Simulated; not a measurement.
Input

```yaml
crystal:
  lattice:
    - [0.0, 2.0782552709, 2.0782552709]
    - [2.0782552709, 0.0, 2.0782552709]
    - [2.0782552709, 2.0782552709, 0.0]
  atoms:
    - { symbol: Au, position: [0.0, 0.0, 0.0] }
hamiltonian:
  xc: pbe
  pseudopotentials:
    kind: paw
    paw:
      Au: "pseudopotentials/Au.paw"
basis:
  ecutwfc: 420
  fft_grid_basis: typed
kpoints:
  mp_grid: { grid: [13, 13, 13], shift: [0, 0, 0] }
magnetization:
  spin_polarized: false
scf:
  occupations: { method: fermi_dirac, width: 0.1 }
  lower_state_search: "off"
output:
  stress: true
```

and its output:

```
Engine: dft, x86_64-unknown-linux-gnu
Pseudopotentials: kind: paw
Pseudopotential: Au, paw, valence charge 19, recommended cutoff 420 eV (normal) 
Functional definition: PBE
  parameter kappa = 0.804
  parameter beta = 0.06672455060314922
  exchange = pbe_x(kappa = kappa, mu = beta*pi^2/3)
  correlation = pbe_c(beta = beta)
Crystal: 1 atoms, lattice volume = 17.953 Å³
Basis set: ecut = 420 eV, 339 PW (Γ)
Bands: 14, of which v1, the nominal top of the filled ones, is band 10 counted from 1 (9 counted from 0)
Symmetry: 48 space group operations
Space group: Fm-3m (ITA 225), of the structure as read, at distance tolerance 2.6e-5 Å
k-points: 84 of 2197
Non-local potential: Au, projectors of the file, l = 0: 3, l = 1: 2, l = 2: 2, l = 3: 1
PAW form: soft (Blöchl's): semilocal exchange-correlation on the pseudo side does not see the compensation charge
PAW one-centre angular grid: Au, 590 points (default); XC on 64 Gauss nodes
Initial density: superposition of atomic densities (neutral atoms: chi_scale 0, normalization atom), corrected by the library's trained network
Initial wavefunctions: pseudopotential atomic-orbital guess
Functional: x = pbe(κ = 0.804, μ = 0.2195149727645171), c = pbe(β = 0.06672455060314922)
SCF iter   1: F=—  HF=-13149.333288 eV  |F-HF|=—  |Δ(HF+E_count)|=         —  Δρ=1.49e-3  dr2=8.11e-5  ethr=1.77e-3  ⟨swp⟩=4.7  Hψ=5919  notcnv=0
SCF iter   2: F=—  HF=-13149.333667 eV  |F-HF|=—  |Δ(HF+E_count)|=   3.79e-4  Δρ=8.40e-4  dr2=2.82e-5  ethr=4.27e-7  ⟨swp⟩=2.4  Hψ=2641  notcnv=0
SCF iter   3: F=—  HF=-13149.333752 eV  |F-HF|=—  |Δ(HF+E_count)|=   8.50e-5  Δρ=7.15e-5  dr2=6.86e-7  ethr=1.48e-7  ⟨swp⟩=2.0  Hψ=1635  notcnv=0
SCF iter   4: F=—  HF=-13149.333752 eV  |F-HF|=—  |Δ(HF+E_count)|=   4.50e-8  Δρ=3.73e-5  dr2=1.84e-7  ethr=3.61e-9  ⟨swp⟩=2.3  Hψ=1770  notcnv=0
iter 5 did not close the SCF: its close was put off for the readings that it lacked (scf_convergence_deferred on its scf_iter line)
SCF iter   5: F=-13149.333752 eV  HF=-13149.333752 eV  |F-HF|=9.28e-9  |Δ(HF+E_count)|=   6.33e-9  Δρ=1.30e-5  dr2=2.00e-8  ethr=9.71e-10  ⟨swp⟩=2.0  Hψ=1601  notcnv=0
SCF iter   6: F=-13149.333752 eV  HF=-13149.333752 eV  |F-HF|=9.82e-11  |Δ(HF+E_count)|=  1.09e-10  Δρ=2.32e-6  dr2=4.28e-10  ethr=1.05e-10  ⟨swp⟩=1.6  Hψ=3639  notcnv=0
SCF 1 converged in 6 iterations: F = -13149.333752 eV  dr2 = 4.28e-10
SCF converged after 6 iterations
Free energy (F): -13149.333752 eV
Harris-Foulkes:  -13149.333752 eV  (|F-HF|=9.82e-11)
Internal energy: -13149.323967 eV  (E = F + TS)
E sigma→0 (E₀):  -13149.328859 eV
Entropy (-TS):   -0.009785 eV (-9.785 meV/atom)
Fermi energy:    19.335165 eV
--- Per-component energies (eV) ---
  E_band       = -229.315587
  E_kinetic    = 604.083772
  E_local      = -1781.334570  (includes V_loc(G=0)·N_el)
  E_nonlocal   = 74.362726
  E_hartree    = 754.953464
  E_xc         = -227.662927
  E_vxc        = -274.761656  (∫ρ·V_xc dr)
  E_paw        = -9706.736386  (= ΣΔE_a)
  E_vpaw       = -361.573158  (= ΣTr[D̂ρ^β])
  E_aug_tail   = 0.001387  (compensation charges beyond the density's cutoff)
  E_ewald      = -2866.991433
  E_smearing   = -0.009785  (= −TS)
  E_closure    = -0.000000  (closes the sum)
  Σ components = -13149.333752   (vs F -13149.333752, Δ=0.00e0)
--- Stress (GPa, compression-positive) ---
       -0.000061       0.000000       0.000000
       -0.000000      -0.000061      -0.000000
       -0.000000       0.000000      -0.000061
  P = ⅓ Tr σ = -0.0001 GPa (-0.001 kbar)
```

Launched by

```sh
dft run input.yaml --threads 1 --pin off --max-ram 3584MiB --backend cpu --events-out ev --progress --plain --runs-dir out
```

On 1 thread of Intel(R) Xeon(R) Platinum 8259CL CPU @ 2.50GHz (Skylake/Cascade Lake) (shared host) this took about 1.9 s of wall time and 1.9 s of CPU time.
